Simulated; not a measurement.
Method: DFT PBE, scalar-relativistic, plane waves, PAW. All cells share a 420 eV cutoff and Γ-centred k meshes spaced at most about 0.3 Å⁻¹ (about 0.25 or finer for metals, 2π included). No spin polarisation.

Temperature and zero-point effects are left out.

Two forms of AsPb₄ were relaxed alike.

A.

```xyz
5
Lattice="0.0000 5.5380 5.5380 5.5380 0.0000 5.5380 5.5380 5.5380 0.0000" Properties=species:S:1:pos:R:3 pbc="T T T"
As    0.0000    0.0000    0.0000
Pb    1.6095    1.6095    1.6095
Pb    1.6095    3.9285    3.9285
Pb    3.9285    3.9285    1.6095
Pb    3.9285    1.6095    3.9285
```

B.

```xyz
5
Lattice="5.5764 0.0000 0.0000 -2.7882 4.8293 0.0000 0.0000 0.0000 8.6066" Properties=species:S:1:pos:R:3 pbc="T T T"
As    0.0000    0.0000    0.0000
Pb    0.0000    3.2195    0.0000
Pb    2.7882    1.6098    0.0000
Pb    0.0000    0.0000    2.6828
Pb    0.0000    0.0000    5.9238
```

**Question.** Which is lower in energy, and by how much?

**Answer.** B is lower, by 181 meV/atom. A has space group F-43m (No. 216), 67.9 Å³/atom and no gap on its mesh; B has space group P6/mmm (No. 191), 46.4 Å³/atom and no gap. Counting Pb atoms around As (those within 1.25 times the shortest such distance or 1.15 times the sum of covalent radii; a plus sign parts nearer from farther groups), A has As 4 and B has As 2+6. The denser one is the lower, and pressure would at first widen the difference. Even the lower one lies +0.53 eV/atom against the reference forms of the elements (uncorrected), so neither is stable at this level. In A, As has 4 Pb at 2.79 Å; around Pb lie 1 As at 2.79 Å and 3 Pb at 3.28 Å. In B, As has 2 Pb at 2.68 Å and 6 Pb at 3.22 Å; Pb on a site of symmetry -6m2 has 3 As at 3.22 Å, 3 Pb at 3.22 Å and 6 Pb at 4.19 Å; Pb on a site of symmetry 6mm has 1 As at 2.68 Å, 1 Pb at 3.24 Å and 6 Pb at 4.19 Å. Both come from invented guesses. The lowest form computed isn't among them: it has space group Im-3m (No. 229), 34.5 Å³/atom and lies 0.33 eV/atom below the best shown.

These runs have no spin–orbit coupling, which can matter for Pb. Cells relaxed within their symmetry can be saddle points. Some types were kept out of the candidates beforehand, so the set may lack a known form.
